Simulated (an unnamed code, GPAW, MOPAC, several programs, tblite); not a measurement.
CrTe2 (1T monolayer) from semi-empirical methods to plane-wave DFT

CrTe2 (1T monolayer), relaxed with r2SCAN in the unnamed code, was computed with several methods. In-plane lattice: a = 3.495 Å, b = 3.495 Å, γ = 120.0°; thickness between the outer nuclei 3.37 Å. Around Cr lie 6 Te at 2.63 Å; around Te lie 3 Cr at 2.63 Å. The cell comes from a prototype generator: it can be a known phase or a hypothetical one. Spin polarisation is off.

```
CELL_PARAMETERS angstrom
3.49513 0.00000 0.00000
-1.74756 3.02687 0.00000
0.00000 0.00000 30.54289
ATOMIC_POSITIONS crystal
Cr 0.00000 0.00000 0.29467
Te 0.33333 0.66667 0.34989
Te 0.66667 0.33333 0.23945
```
Periodic in the plane only; c spans the vacuum.

Gaps and times are for a single point on this cell. Times are rough, from shared hosts (Arm Neoverse V1), and each method has its own mesh and cell size. PM7 (MOPAC): levels, charges or heat of formation failed a check of plausibility, so no values are given. PM6 (MOPAC), PM7 (MOPAC), GFN1-xTB (tblite) treat a cluster of cells at its zone centre, which samples few k points: where these miss a band edge, the gap comes out too large for that reason alone. Gaps from k meshes are read at a limited set of points (mesh, symmetry points, PBE's band edges), so each method's own least gap may be somewhat smaller. xTB and the PM methods were fitted mostly to molecules, and can miss a solid's gap by electronvolts. Minimal bases can be far off for gaps. The open d shell was run without spin, which may not be the ground state of these methods, hybrids least of all. d marks a direct gap, i an indirect one (no mark: not told apart), a dash a value that wasn't computed or didn't pass its checks.

```csv
method,kind,gap (eV),atoms computed,processor time
PM7 (MOPAC),semi-empirical,–,27,
GFN1-xTB (tblite),tight binding,0.03,27,
light PBE (260 eV and a coarse mesh),light plane-wave,0,3,4.1 s
PBE/single zeta (GPAW),small basis,overlap 0.02,3,
PBE,semilocal,overlap 0.04,3,15 s
PM6 (MOPAC),semi-empirical,4.08,27,
r2SCAN,semilocal,overlap 0.05,3,40 s
```

Runs without a result: GFN2-xTB (tblite) (single point).

With PBE and r2SCAN the bands overlap or touch, or nearly. Semilocal functionals can close a real gap, so this doesn't show a metal; small gaps of other methods may in turn close between the points read or with spin-orbit coupling, and the solid may be a semimetal.

Spin-orbit coupling is left out, which matters wherever the heavy atoms make up the band edges.
